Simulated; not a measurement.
Method: DFT PBE, scalar-relativistic, plane waves, PAW. All cells share a 420 eV cutoff and Γ-centred k meshes spaced about 0.3 Å⁻¹ or finer (0.25 for metals, 2π included). No spin polarisation.

These are static total energies at zero pressure.

Compare these two cells of MgZnS, each relaxed at this level.

A.

```xyz
6
Lattice="1.8063 -6.0434 0.0000 1.8063 6.0434 0.0000 0.0000 0.0000 5.1289" Properties=species:S:1:pos:R:3 pbc="T T T"
Mg    1.8063    2.0254    3.8467
Mg    1.8063   -2.0254    1.2822
Zn    1.8063    5.6892    3.8467
Zn    1.8063   -5.6892    1.2822
S     1.8063   -2.1368    3.8467
S     1.8063    2.1368    1.2822
```

B.

```xyz
6
Lattice="1.9025 -6.1517 0.0000 1.9025 6.1517 0.0000 0.0000 0.0000 4.9772" Properties=species:S:1:pos:R:3 pbc="T T T"
Mg    1.9025   -2.3540    3.7329
Mg    1.9025    2.3540    1.2443
Zn    0.0000    0.0000    2.4886
Zn    0.0000    0.0000    0.0000
S     1.9025    2.1027    3.7329
S     1.9025   -2.1027    1.2443
```

Problem. Which would you expect to be lower, and how large is the difference?

Solution. A is lower, by 33 meV/atom. A has space group Cmcm (No. 63), 18.7 Å³/atom and no gap on its mesh; B has space group Cmcm (No. 63), 19.4 Å³/atom and no gap. Counting S atoms around Mg and Zn (those within 1.25 times the shortest such distance or 1.15 times the sum of covalent radii, 1.27 where that leaves under three; the shortest distance is added where it exceeds 1.18 times the sum of covalent radii), A has Mg 4, Zn 2 and B has Mg 4, Zn 4 from 3.1 Å. The denser one is the lower, and pressure would at first widen the difference. Both come from trial cells of a structure search, whose lowest cell (P-42_1m, 17.9 Å³/atom) lies 134 meV/atom below the lower of the two.

The zero gap of Cmcm at 19.4 Å³/atom may come from the functional, which often closes small gaps, or the cell may be a true semimetal. Cells relaxed within their symmetry can be saddle points. Some types were kept out of the candidates beforehand, so the set may lack a known form.

Run times: 3 of the runs behind this (PBE cell relaxation; inputs of 6 to 12 atoms) took 16 to 42 s of wall time each, on 1 to 4 threads of Intel Xeon 6975P-C (Granite Rapids). Launch command of the longest: `dft run input.yaml --threads 1 --pin off --max-ram 2560MiB --backend cpu --events-out ev --progress --plain --runs-dir out`. The hosts were shared, so the times are rough. The program was a development build.
